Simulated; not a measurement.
Two states of VO2

```
CELL_PARAMETERS angstrom
4.63366 0.00000 0.00000
0.00000 4.63366 0.00000
0.00000 0.00000 3.04595
ATOMIC_POSITIONS crystal
V 0.00000 0.00000 0.00000
V 0.50000 0.50000 0.50000
O 0.30400 0.30400 0.00000
O 0.69600 0.69600 0.00000
O 0.80400 0.19600 0.50000
O 0.19600 0.80400 0.50000
```

Level: PBE, with U_eff = 1.87 eV on V d (all-electron-ortho-atomic projectors); 420 eV; 5×5×8 Γ-centred mesh; fermi-dirac occupations (width 0.1 eV); the program, fixed geometry.

State A: V1 up, V2 down (collinear spin). State B: V1 up, V2 up (collinear spin).

Q: Which state is lower, and how do they differ?

A: State B is lower by 6.9 meV an atom at zero smearing; in free energy at this smearing B lies -8.0 meV an atom from A.

```tsv
state	free energy (meV/atom)	largest moment in a small sphere (μB)	net moment (μB/cell)	gap on mesh (eV)	pressure (GPa)	largest force (eV/Å)
A	8.0	0.84	0.00	0.68	-14.5	0.23
B	0.0	0.92	2.00	0.39	-14.5	0.21
```

Origin: a known structure type with other elements, at an estimated volume, so it need not be a known compound. Caveats: atoms or cell far from equilibrium; an odd or shifted mesh can miss the band edges, so this level's true gap may be smaller.

Cost: of two timed runs behind this (inputs of 6 atoms), the shorter took 45 s of wall time and the longer 46 s, on one thread (processor not recorded). The program was a development build.
